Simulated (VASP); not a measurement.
Wanted: the native input for a VASP 6.6.1 run.

* Task: single point
* Functional: PBE
* Potentials or basis: VASP PAW PBE potentials, release 64 (Sn_d, S)
* Cutoff: 520 eV
* k mesh: 2 × 2 × 1
* Occupations: gaussian, width 0.02 eV
* Spin: no spin polarisation
* Dipole correction: no
* Further INCAR settings: ALGO = Fast; EDIFF = 1e-06; NBANDS = 71

The structure of Sn5S8 lies in POSCAR:

```
Sn5S8
1.0
    7.4000000000      0.0000000000      0.0000000000
   -3.7000000000      6.4085880000      0.0000000000
    0.0000000000      0.0000000000     14.9000000000
Sn S
5 8
Direct
   -0.0056766201     -0.0050816186      0.1477732886
   -0.0018093440      0.5026161769      0.1663000000
    0.4861181508     -0.0251866714      0.1547897315
    0.4968409764      0.5013046556      0.1669100000
    0.0573388735      0.1220323416      0.3821526846
    0.3256037337      0.1614971972      0.2650707383
    0.1667149653      0.3406620928      0.0626144295
    0.3285180838      0.6685491406      0.2689180537
    0.1604553428      0.8207355505      0.0563869799
    0.8290952846      0.1641297584      0.2649851007
    0.6579021698      0.3203916370      0.0692489933
    0.8425333130      0.6945831125      0.2678082550
    0.6546703190      0.8188449624      0.0559008725
```

The cell was built by a generator and needn't be a form met in nature.

The input as run:

INCAR

```
SYSTEM = Sn5S8
ALGO = Fast
EDIFF = 1E-6
ENCUT = 520
GGA = PE
ISIF = 2
ISMEAR = 0
LASPH = .True.
LCHARG = .True.
LELF = .True.
LREAL = .False.
LVHAR = .True.
LWAVE = .False.
NBANDS = 71
NELM = 100
PREC = Accurate
SIGMA = 0.02
```

KPOINTS

```
k-points
0
Gamma
  2 2 1
  0 0 0
```

Potentials or basis: VASP PAW PBE potentials, release 64 (Sn_d, S).

Launch:

```console
$ cat potpaw_PBE.64/Sn_d/POTCAR potpaw_PBE.64/S/POTCAR > POTCAR
$ mpirun -np 1 vasp_std > vasp.out
```

It gave:

```yaml
Largest_force: 0.217 eV/Å
Band_gap_on_the_k_mesh: none (metal or under the smearing width)
```

Caveat: the k mesh is coarse (spacing up to 0.49 Å⁻¹), so the values aren't converged.

Wall time 9.4 min on 1 thread of Intel(R) Xeon(R) Platinum 8488C (Sapphire Rapids), with other jobs on the host, peak memory 0.75 GiB.
